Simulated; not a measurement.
LaAs: one input, then a changed one

The cell was built from the zincblende type and relaxed in the same program; it needn't be a known or the stable phase. The listed cell was then made from it by scaling, straining or moving an atom.

First run: DFT, PBE, PAW with the program's default frozen-core files, scalar-relativistic.

Command: `dft run input.yaml --threads 1 --pin off --max-ram 2048MiB --backend cpu --events-out ev --progress --plain --runs-dir out` The run took 8.7 s on 1 thread of Arm Neoverse V2, with other jobs on the host, peak memory 0.44 GiB.

```yaml
crystal:
  lattice:
    - [0.0, 3.3744502462, 3.3744502462]
    - [3.3744502462, 0.0, 3.3744502462]
    - [3.3744502462, 3.3744502462, 0.0]
  atoms:
    - { symbol: La, position: [0.0, 0.0, 0.0] }
    - { symbol: As, position: [0.25, 0.25, 0.25] }
kpoints:
  mp_grid: { grid: [10, 10, 10] }
scf:
  occupations: { method: fermi_dirac, width: 0.03 }
hamiltonian:
  xc: pbe
  pseudopotentials: { kind: paw }
output:
  forces: true
  stress: true
  eigenvalues: true
  efg: { contact_densities: true }
```

Result: converged; pressure 1.16 GPa; gap on the k mesh 1.44 eV; 6 SCF iterations.

No spin–orbit coupling, which matters for the heavy atoms here.

The input is then changed:

```diff
@@ -11,4 +11,5 @@
 scf:
   occupations: { method: fermi_dirac, width: 0.03 }
+  mixing: { preconditioner: kerker_dos }
 hamiltonian:
   xc: pbe
@@ -19,3 +20,5 @@
   eigenvalues: true
   efg: { contact_densities: true }
+basis:
+  ecutwfc: "500 eV"
```

Problem. What does the second run give?

Solution. It converged; energy at zero smearing -0.4 meV/atom from the first run; pressure 1.15 GPa; gap on the k mesh 1.44 eV; 6 SCF iterations.
